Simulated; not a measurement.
# 5 guesses for ScTiTe3 and where they end

Computed with DFT PBE, scalar-relativistic, plane waves, PAW. All cells share a 420 eV cutoff and Γ-centred k meshes spaced about 0.3 Å⁻¹ or finer (0.25 for metals, 2π included). Collinear spin in cells that started with moments and kept them past the coarse steps, no spin elsewhere.

Each guess was relaxed in cell and atoms at zero pressure, within the symmetry of its start. All energies are static (0 K, no zero-point motion). Coordination counts Te atoms around Sc and Ti (those within 1.25 times the shortest such distance or 1.15 times the sum of covalent radii, 1.27 where that leaves under three; a plus sign parts nearer from farther groups).

| guess | made from | start group | V start (Å³/atom) | end group | V end (Å³/atom) | coordination at the end | gap on mesh (eV) | largest moment (μB) | E over the lowest end (meV/atom) |
| --- | --- | --- | --- | --- | --- | --- | --- | --- | --- |
| 1 | a cell proposed by chemical analogy | Cmcm | 25.9 | ? | ? | ? | ? | ? | ? |
| 2 | a cell proposed by chemical analogy | P3m1 | 26.5 | P3m1 | 30.1 | Sc 6, Ti 6 | 0 | 0.7 | 85 |
| 3 | a cell proposed by chemical analogy | R-3 | 26.0 | R-3 | 28.2 | Sc 6, Ti 6 | 0 | 0.4 | 0 |
| 4 | a cell proposed by chemical analogy | R3m | 27.2 | R3m | 29.0 | Sc 6, Ti 6 | 0 | 0.7 | 82 |
| 5 | a cell proposed by chemical analogy | R-3 | 26.0 | R-3 | 28.3 | Sc 6, Ti 6 | 0 | 0.7 | 47 |

Guess 1 as it starts:

```
CELL_PARAMETERS angstrom
2.02500 -6.60000 0.00000
2.02500 6.60000 0.00000
0.00000 0.00000 9.70000
ATOMIC_POSITIONS crystal
Sc 0.25000 0.75000 0.25000
Sc 0.75000 0.25000 0.75000
Ti 0.00000 0.00000 0.00000
Ti 0.00000 0.00000 0.50000
Te 0.07500 0.92500 0.75000
Te 0.92500 0.07500 0.25000
Te 0.36000 0.64000 0.94500
Te 0.64000 0.36000 0.44500
Te 0.64000 0.36000 0.05500
Te 0.36000 0.64000 0.55500
```

Task: Predict the end of this guess and its energy over the lowest end.

Result: It ends in space group Cmcm (No. 63), with a = 3.909 Å, b = 13.276 Å, c = 10.095 Å, 26.2 Å³/atom and no gap, with moments up to 0.7 μB. It lies 108 meV/atom over the lowest end, above guess 2 and so the highest of the set. Counting Te atoms around Sc and Ti, this end has Sc 6+2, Ti 6 and the lowest (guess 3) has Sc 6, Ti 6.

Space group Cmcm (No. 63). a = 3.909 Å, b = 13.276 Å, c = 10.095 Å, α = 90.00°, β = 90.00°, γ = 90.00°
| atom | site | symmetry | x | y | z |
| --- | --- | --- | --- | --- | --- |
| Sc | 4c | m2m | 0.5000 | 0.2546 | 0.7500 |
| Ti | 4a | 2/m.. | 0.0000 | 0.0000 | 0.5000 |
| Te | 4c | m2m | 0.5000 | 0.4117 | 0.2500 |
| Te | 8f | m.. | 0.5000 | 0.1449 | 0.4380 |

Energies over the elements count from the elements' standard structures at the same level, with no fitted energy shifts.

Task: Is the lowest end bound against the elements?

Result: Yes: its formation energy is −0.95 eV/atom. It lies below the elements, which doesn't yet make it stable against other compounds or structures.

The k mesh leaves some 4 meV/atom of noise in the energy of each metallic cell. Weakly bound directions are ill-defined at this level, which has no dispersion term (R3m, P3m1), and this can change margins and order among such cells. These runs have no spin–orbit coupling, which can matter for Te. The reference form of Te is held partly by dispersion forces, which this level lacks. Another magnetic order may lie lower. Cells relaxed within their symmetry can be saddle points. A lower structure may well exist outside this small set. Some structure types and database cells were kept out of the candidates from the start, so a known form may be missing.

Timing: 10 of the runs behind this (PBE cell relaxation; inputs of 5 to 10 atoms) took 25 s to 14 min of wall time each (median 3.3 min), on one thread of Intel Xeon 6975P-C (Granite Rapids). Launch command: `dft run input.yaml --threads 1 --pin off --max-ram 2560MiB --backend cpu --events-out ev --progress --plain --runs-dir out`. The hosts were shared, so the times are rough. The program was a development build.
